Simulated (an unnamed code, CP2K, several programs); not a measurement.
Energy against volume for Al3GaN4 as one 8-atom ordering (R3m) on the zincblende lattice, at fixed shape and fractional coordinates, computed by several methods (PBE and r2SCAN, where shown, with plane waves in the unnamed code); the cell shown is that of r2SCAN. With free coordinates or axes held, a curve is too stiff, and on another method's shape its minimum isn't the method's own volume. The symmetry is R3m (No. 160, trigonal); conventional cell a = 3.113 Å, c = 30.504 Å, 10.66 Å³ an atom. Around Al lie 4 N at 1.88–1.90 Å; around Al lie 4 N at 1.89–1.90 Å; around Ga lie 4 N at 1.93–1.96 Å; around N lie 4 Al at 1.89–1.90 Å; around N lie 3 Al at 1.90 Å and 1 Ga at 1.96 Å; around N lie 1 Al at 1.88 Å and 3 Ga at 1.93 Å. No spin polarisation. The prototype was imposed, so other structures may be more stable. Energies count from each curve's lowest point; fits are third-order Birch-Murnaghan.

```
Al Ga N
1.0
     1.55634    0.89855   10.16800
    -1.55634    0.89855   10.16800
     0.00000   -1.79710   10.16800
Al Ga N
3 1 4
Direct
  0.99906 0.99906 0.99906
  0.25002 0.25002 0.25002
  0.50080 0.50080 0.50080
  0.75012 0.75012 0.75012
  0.31209 0.31209 0.31209
  0.56289 0.56289 0.56289
  0.81424 0.81424 0.81424
  0.06077 0.06077 0.06077
```

light PBE (260 eV, its own mesh), on the shape of the cell shown:
```
V (Å³/atom)  E (meV/atom)
      9.811        130.28
     10.238         64.63
     10.665         18.85
     11.091          0.00
     11.518          5.55
     11.944         47.33
```
The points scatter about a smooth fit, as a low cutoff and a light mesh can make them, so no fit is quoted.

Task: PBE, on the shape of its own relaxed cell, gives
```tsv
V (Å³/atom)	E (meV/atom)
10.282	25.65
10.611	6.08
10.939	0.00
11.267	5.46
11.595	20.89
```
What equilibrium volume and bulk modulus follow?

Result: V₀ = 10.94 Å³ an atom and B₀ = 188 GPa.

Task: r2SCAN, on the shape of its own relaxed cell, gives
```csv
V (Å³/atom),E (meV/atom)
10.025,27.52
10.345,6.54
10.665,0.00
10.985,5.91
11.304,22.55
```
What equilibrium volume and bulk modulus follow?

Result: V₀ = 10.66 Å³ an atom and B₀ = 207 GPa.

PBE/DZVP (CP2K), on the shape of the cell shown:
```tsv
V (Å³/atom)	E (meV/atom)
9.385	160.32
10.025	53.02
10.665	2.05
11.304	0.00
11.944	45.05
```
The points scatter about a smooth fit, so no fit is quoted.

PBE/SZV (CP2K), on the shape of the cell shown:
```csv
V (Å³/atom),E (meV/atom)
9.385,294.52
10.025,136.06
10.665,40.81
11.304,0.00
11.944,10.93
```
The points scatter about a smooth fit, so no fit is quoted.

Wall time of the runs with 8 atoms in the input, where recorded: PBE single point in the unnamed code (11 runs), 1.2 to 8.6 s each; r2SCAN single point in the unnamed code (5 runs), 19 to 22 s each. They ran on 2 threads of Arm Neoverse V1. The times give a sense of scale. The hosts were shared, and the unnamed code was a development build.
